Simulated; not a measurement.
## Trial structures of PF2: starts and ends

Method: DFT PBE+D3(BJ), scalar-relativistic, plane waves, PAW. All cells share a 420 eV cutoff and Γ-centred k meshes spaced at most about 0.3 Å⁻¹ (about 0.25 or finer for metals, 2π included). Collinear spin in cells that started with moments and kept them past the coarse steps, no spin elsewhere.

Each guess was relaxed in cell and atoms at zero pressure, within the symmetry of its start. Temperature and zero-point effects are left out. Coordination counts F atoms around P (those within 1.25 times the shortest such distance or 1.15 times the sum of covalent radii; the shortest distance is added where it is long for a bond).

```tsv
guess	made from	start group	V start (Å³/atom)	end group	V end (Å³/atom)	coordination at the end	gap on mesh (eV)	largest moment (μB)	E over the lowest end (meV/atom)
1	MoS2 type	P-6m2	19.2	P-6m2	12.9	P 6 from 2.2 Å	0	-	172
2	DyHg2 type	P6/mmm	12.6	P6/mmm	10.5	P 12 from 2.5 Å	0	-	611
3	Rb2S type	Fm-3m	14.8	Fm-3m (fluorite)	12.8	P 8 from 2.3 Å	0	-	358
4	FeF2 type	P4_2/mnm	15.2	?	?	?	?	?	?
5	random cell	P6/mmm	16.6	P6/mmm	11.3	P 6 from 2.2 Å	0	-	0
6	YbNi2 type	Fd-3m	14.8	Fd-3m	10.9	P 12 from 2.6 Å	0	0.3	1155
7	random cell	P4_2/mmc	14.9	P4_2/mmc	32.8	P 4 from 2.0 Å	0.51	0.3	254
```

Guess 4 as it starts:

```
CELL_PARAMETERS angstrom
5.06006 0.00000 0.00000
0.00000 5.06006 0.00000
0.00000 0.00000 3.56743
ATOMIC_POSITIONS crystal
P 0.00000 0.00000 0.00000
P 0.50000 0.50000 0.50000
F 0.30100 0.30100 0.00000
F 0.19900 0.80100 0.50000
F 0.69900 0.69900 0.00000
F 0.80100 0.19900 0.50000
```

Question: Predict the end of this guess and its energy over the lowest end.

Answer: It ends in space group P4_2/mnm (No. 136), with a = 4.591 Å, c = 4.677 Å, 16.4 Å³/atom and no gap, without spin. It lies 96 meV/atom over the lowest end, above guess 5 and below guess 1. Counting F atoms around P, this end has P 2 and the lowest (guess 5) has P 6 from 2.2 Å.

```xyz
6
Lattice="4.5911 0.0000 0.0000 0.0000 4.5911 0.0000 0.0000 0.0000 4.6766" Properties=species:S:1:pos:R:3 pbc="T T T"
P     0.0000    0.0000    0.0000
P     2.2956    2.2956    2.3383
F     1.2289    1.2289    0.0000
F     1.0666    3.5245    2.3383
F     3.3622    3.3622    0.0000
F     3.5245    1.0666    2.3383
```

Formation energies are uncorrected and refer to the elements' standard structures at the same level (F₂ as a molecule). The references include black phosphorus.

Question: Is the lowest end bound against the elements?

Answer: Yes: its formation energy is −1.01 eV/atom. It lies below the elements, which doesn't yet make it stable against other compounds or structures.

Kohn–Sham gaps at this level usually fall short of measured ones. In P6/mmm at 11.3 Å³/atom, P-6m2, Fm-3m, P6/mmm at 10.5 Å³/atom an odd number of electrons in the primitive cell allows no gap without spin; a larger cell or a magnetic state could open one. A magnetic state wasn't ruled out in cells without spin, among them P6/mmm at 11.3 Å³/atom, P4_2/mnm. The magnetic state reached may not be the lowest. Cells relaxed within their symmetry can be saddle points. A lower structure may well exist outside this small set. Some structure types and database cells were kept out of the candidates from the start, so a known form may be missing.

Run times: 7 of the runs behind this (PBE+D3(BJ) cell relaxation; inputs of 3 to 6 atoms) took 14 s to 2.7 min of wall time each (median 44 s), on one thread of Intel Xeon at 2.7 GHz. Launch command: `dft run input.yaml --threads 1 --pin off --max-ram 2560MiB --backend cpu --events-out ev --progress --plain --runs-dir out`. The hosts were shared, and the program was a development build.
